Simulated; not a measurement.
# YFeO3, settings compared

input.yaml:

```yaml
crystal:
  lattice:
    - [3.61807, 0.0, 0.0]
    - [1.80903, 3.133343, 0.0]
    - [0.0, 0.0, 11.315843]
  atoms:
    - { symbol: "Y", position: [0.0, 0.0, 0.0] }
    - { symbol: "Y", position: [0.0, 0.0, 0.5] }
    - { symbol: Fe, position: [0.66666, 0.66667, 0.25] }
    - { symbol: Fe, position: [0.33333, 0.33333, 0.75] }
    - { symbol: O, position: [0.0, 0.0, 0.25] }
    - { symbol: O, position: [0.0, 0.0, 0.75] }
    - { symbol: O, position: [0.66666, 0.66667, 0.08707] }
    - { symbol: O, position: [0.33333, 0.33333, 0.58707] }
    - { symbol: O, position: [0.66666, 0.66667, 0.41293] }
    - { symbol: O, position: [0.33333, 0.33334, 0.91293] }
  symmetry: { tolerance: 0.0003 }
kpoints:
  mp_grid: { grid: [6, 6, 2], shift: [0, 0, 0] }
magnetization:
  spin_polarized: false
scf:
  occupations: { method: fermi_dirac }
hamiltonian:
  pseudopotentials: { kind: paw }
  xc: r2scan
basis:
  ecutwfc: 500
output:
  forces: true
  stress: true
  eigenvalues: true
```

Run with:

```bash
dft run input.yaml --threads 1 --pin off --max-ram 2560MiB --backend cpu --events-out ev --progress --plain --runs-dir out
```

Origin of the cell: a known structure type with other elements, at an estimated volume, so it need not be a known compound.

The smearing width isn't typed, so it takes its default of 0.1 eV.

Output of this run (shortened):

```
SCF iter   1: F=—  HF=-20109.228041 eV  Δρ=2.72e-2  dr2=6.91e-1  dr2_τ=4.77e-1  defer=6
SCF iter   2: F=—  HF=-20109.520491 eV  Δρ=2.61e-2  dr2=2.82e-1  dr2_τ=1.85e-2  defer=13
SCF iter   3: F=—  HF=-20109.476797 eV  Δρ=1.18e-2  dr2=1.73e-1  dr2_τ=3.31e-3  defer=13
SCF iter   4: F=—  HF=-20109.464893 eV  Δρ=7.44e-3  dr2=8.13e-2  dr2_τ=1.22e-3  defer=13
SCF iter   5: F=—  HF=-20109.456468 eV  Δρ=2.11e-3  dr2=5.21e-3  dr2_τ=3.18e-4  defer=13
SCF iter   6: F=—  HF=-20109.456150 eV  Δρ=9.92e-4  dr2=8.57e-4  dr2_τ=1.92e-5  defer=13
SCF iter   7: F=—  HF=-20109.456071 eV  Δρ=1.23e-4  dr2=2.23e-5  dr2_τ=6.64e-7  defer=13
SCF iter   8: F=—  HF=-20109.456080 eV  Δρ=3.67e-5  dr2=2.28e-6  dr2_τ=1.68e-7  defer=13
SCF iter   9: F=—  HF=-20109.456080 eV  Δρ=9.86e-6  dr2=1.31e-7  dr2_τ=8.60e-9  defer=13
SCF iter  10: F=-20109.456080 eV  HF=-20109.456080 eV  Δρ=2.42e-6  dr2=7.40e-9  dr2_τ=4.97e-10
SCF 1 converged in 10 iterations: F = -20109.456080 eV  dr2 = 7.40e-9
SCF converged after 10 iterations
Free energy (F): -20109.456080 eV
Harris-Foulkes:  -20109.456080 eV  (|F-HF|=5.41e-9)
Internal energy: -20108.935245 eV  (E = F + TS)
E sigma→0 (E₀):  -20109.195662 eV
Entropy (-TS):   -0.520835 eV (-52.083 meV/atom)
Fermi energy:    9.693352 eV
--- Per-component energies (eV) ---
  E_band       = -963.535086
  E_kinetic    = 2349.634344
  E_local      = -9105.773542  (includes V_loc(G=0)·N_el)
  E_nonlocal   = 829.935996
  E_hartree    = 3616.802949
  E_xc         = -1000.310604
  E_vxc        = -1409.529671  (∫ρ·V_xc dr)
  E_paw        = -9392.456993  (= ΣΔE_a)
  E_vpaw       = -949.783203  (= ΣTr[D̂ρ^β])
  E_aug_tail   = 0.006826  (compensation charges beyond the density's cutoff)
  E_vtau       = 88.365399  (kinetic-family band-sum trace: ∫τ·v_τ [+ j·A + Jᵃ·Aᵃ] dr)
  E_ewald      = -7405.695718
  E_core_change = -1.078502  (= ΣΔE_core)
  E_smearing   = -0.520835  (= −TS)
  Σ components = -20109.456080   (vs F -20109.456080, Δ=0.00e0)
--- Forces (eV/Å), atoms counted from 1 ---
  atom   1  Y      0.000000     0.000000     0.000000
[… 4 lines left out …]
  atom   6  O     -0.000000     0.000000    -0.000000
  atom   7  O      0.000000    -0.000000    -0.338875
  atom   8  O     -0.000000     0.000000    -0.338875
  atom   9  O      0.000000    -0.000000     0.338875
  atom  10  O     -0.000000     0.000000     0.338875
  max |Σ_I F_I| component: 1.81e-17 eV/Å
--- Stress (GPa, compression-positive) ---
      -14.280009      -0.000000       0.000000
       -0.000000     -14.280009      -0.000000
        0.000000      -0.000000      -5.422290
  P = ⅓ Tr σ = -11.3274 GPa (-113.274 kbar)
```

The same input was run again with these changes:

1. `hamiltonian.hubbard` default → { sites: [{ species: "Y", l: d, u_eff: 1.0 }], double_counting: fll }; `scf.eigensolver.kind` default → davidson
2. `total_charge` default → -1; `basis.xc_grid` default → 4; `hamiltonian.hubbard` default → { sites: [{ species: "Y", l: d, u_eff: 4.0 }], double_counting: amf }
3. `crystal.lattice` scaled; `scf.max_iter` default → 60

```
 run          end  SCF iterations  P (GPa)  max force component (eV/Å)  gap on mesh (eV)  moment (μB)  ΔE(σ→0) (meV/atom)
base    converged              10   -11.33                       0.339              none            –                   0
   1    converged              16   -10.45                       0.295              none            –                   –
   2    converged              15        –                       1.468                 –            –                   –
   3  cut by time              34        –                           –                 –            –                   –
```

Energies are compared only where functional, datasets, charge and starting cell are the same.

Caveats of the base run: no spin polarisation, so a magnetic state may lie lower; the k mesh is coarse if the cell is a metal.

Run 2: charged cell with a uniform background, whose pressure depends on convention.

The base run ran for 11 s on 1 thread of Intel(R) Xeon(R) Platinum 8488C (Sapphire Rapids) (shared host), peak memory 0.77 GiB, from the program's own first density.
